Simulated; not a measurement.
Level of theory: DFT PBE, scalar-relativistic, plane waves, PAW. Settings: cutoff 420 eV, Γ-centred meshes spaced at most about 0.3 Å⁻¹, and about 0.25 Å⁻¹ or finer for metals (2π included), Gaussian smearing. No spin polarisation in the final relaxations.

Temperature and zero-point effects are left out. All come from trial cells, and lower structures may exist.

Question: These unrelaxed guesses for Ba2BCl are each relaxed within their symmetry. Order them by the energy at which they end, lowest first.
1.

```
Ba B Cl
1.0
     2.10848    1.21733    7.44373
    -2.10848    1.21733    7.44373
     0.00000   -2.43466    7.44373
Ba B Cl
2 1 1
Cartesian
  0.0000 0.0000 19.9455
  0.0000 0.0000 2.3856
  0.0000 0.0000 0.0000
  0.0000 0.0000 11.1656
```

2.

```
Ba B Cl
1.0
     4.05582    0.00000    0.00000
    -2.02791    3.51245    0.00000
     0.00000    0.00000   15.46137
Ba B Cl
4 2 2
Direct
  0.33333 0.66667 0.08080
  0.66667 0.33333 0.58080
  0.33333 0.66667 0.41920
  0.66667 0.33333 0.91920
  0.00000 0.00000 0.00000
  0.00000 0.00000 0.50000
  0.33333 0.66667 0.25000
  0.66667 0.33333 0.75000
```

3.

```
Ba B Cl
1.0
     4.36665    0.00000    0.00000
     0.00000    4.36665    0.00000
     0.00000    0.00000    6.17692
Ba B Cl
2 1 1
Direct
  0.00000 0.00000 0.50000
  0.50000 0.50000 0.00000
  0.00000 0.00000 0.00000
  0.50000 0.50000 0.50000
```

4.

```
Ba B Cl
1.0
     4.38363    0.00000    0.00000
    -2.19181    3.79633    0.00000
     0.00000    0.00000    6.54080
Ba B Cl
2 1 1
Direct
  0.66667 0.33333 0.73526
  0.66667 0.33333 0.26474
  0.00000 0.00000 0.00000
  0.33333 0.66667 0.50000
```

Answer: 3 (ends in P4/mmm, 0 meV/atom), 4 (ends in P-6m2, 32 meV/atom), 2 (ends in P6_3/mmc, 150 meV/atom), 1 (ends in R-3m, 0.67 eV/atom).

A magnetic state wasn't ruled out in cells without spin, among them P4/mmm, P-6m2, P6_3/mmc, R-3m. Cells relaxed within their symmetry can be saddle points. Some candidate types were left out of the draw beforehand, so a known form may be missing.

Cost: 4 of the runs behind this (PBE cell relaxation; inputs of 4 to 8 atoms) needed 44 s to 3.2 min of wall time each, on one thread of Arm Neoverse V1. Launch command: `dft run input.yaml --threads 1 --pin off --max-ram 2560MiB --backend cpu --events-out ev --progress --plain --runs-dir out`. The hosts were shared, so the times are rough. The program was a development build.
